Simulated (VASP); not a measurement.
Si8H, 27 atoms in the cell. The cell holds a slab with vacuum, 27 atoms: a = 6.617 Å, b = 6.617 Å, c = 33.279 Å, α = 90.00°, β = 90.00°, γ = 120.00°. The cell was built by a generator and needn't be a form met in nature.

| Property | Result |
| --- | --- |
| Program | VASP 6.6.1 |
| Task | relaxation of the atoms |
| Functional | LDA |
| Potentials or basis | VASP PAW LDA potentials, release 64 (Si, H) |
| Cutoff | 520 eV |
| k mesh | 6 × 6 × 1 |
| Occupations | gaussian, width 0.05 eV |
| Spin | no spin polarisation |
| Dipole correction | yes |
| Further INCAR settings | ALGO = Normal; EDIFF = 1e-07; IBRION = 2; EDIFFG = -0.02; NSW = 90 |

Potentials or basis: VASP PAW LDA potentials, release 64 (Si, H).

The run is started by

```console
$ cat potpaw_LDA.64/Si/POTCAR potpaw_LDA.64/H/POTCAR > POTCAR
$ mpirun -np 8 vasp_std > vasp.out
```

Hardware: 8 MPI ranks on Intel(R) Xeon(R) Platinum 8259CL CPU @ 2.50GHz (Skylake/Cascade Lake), on a shared host.

**Question.** Estimate the wall time of this run.

**Answer.** Wall time 75 min on 8 MPI ranks on Intel(R) Xeon(R) Platinum 8259CL CPU @ 2.50GHz (Skylake/Cascade Lake) (shared host), peak memory 1.2 GiB a rank. Counts: scf iterations 251, k points 7, ion steps 18.
